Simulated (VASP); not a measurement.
Input of a VASP 6.6.1 run:

INCAR

```
SYSTEM = BaPb
  PREC = Accurate
  ENCUT = 520
  EDIFF = 1E-7
  ISMEAR = -1
  SIGMA = 0.05
  LREAL = .FALSE.
  LASPH = .TRUE.
  NELM = 80
  ALGO = Normal
  ISIF = 2
  LWAVE = .FALSE.
  LCHARG = .TRUE.
  GGA = PE
  LELF = .TRUE.
  LVHAR = .TRUE.
  NBANDS = 19
```

The input KPOINTS:

```
Automatic mesh
0
G
  7 7 7
  0 0 0
```

Contents of POSCAR:

```
BaPb
1.0
    0.0000000000      3.6184900000      3.6184900000
    3.6184900000      0.0000000000      3.6184900000
    3.6184900000      3.6184900000      0.0000000000
Ba Pb
1 1
Direct
    0.0000000000      0.0000000000      0.0000000000
    0.5000000000      0.5000000000      0.5000000000
```

Potentials or basis: VASP PAW PBE potentials, release 64 (Ba_sv, Pb_d).

The run is started by

```bash
$ cat potpaw_PBE.64/Ba_sv/POTCAR potpaw_PBE.64/Pb_d/POTCAR > POTCAR
$ mpirun -np 1 vasp_std > vasp.out
```

Task: What does it give for the pressure?

Result: 0.1 GPa.

Task: Estimate the band gap on the k mesh.

Result: None (metal or under the smearing width).

Spin-orbit coupling is left out, which matters for the levels of Ba, Pb.

The PBE single point behind this (2 atoms in its input) needed 42 s (wall time) on one MPI rank of AMD EPYC 7R13 (Zen 3). The host was shared with other jobs.
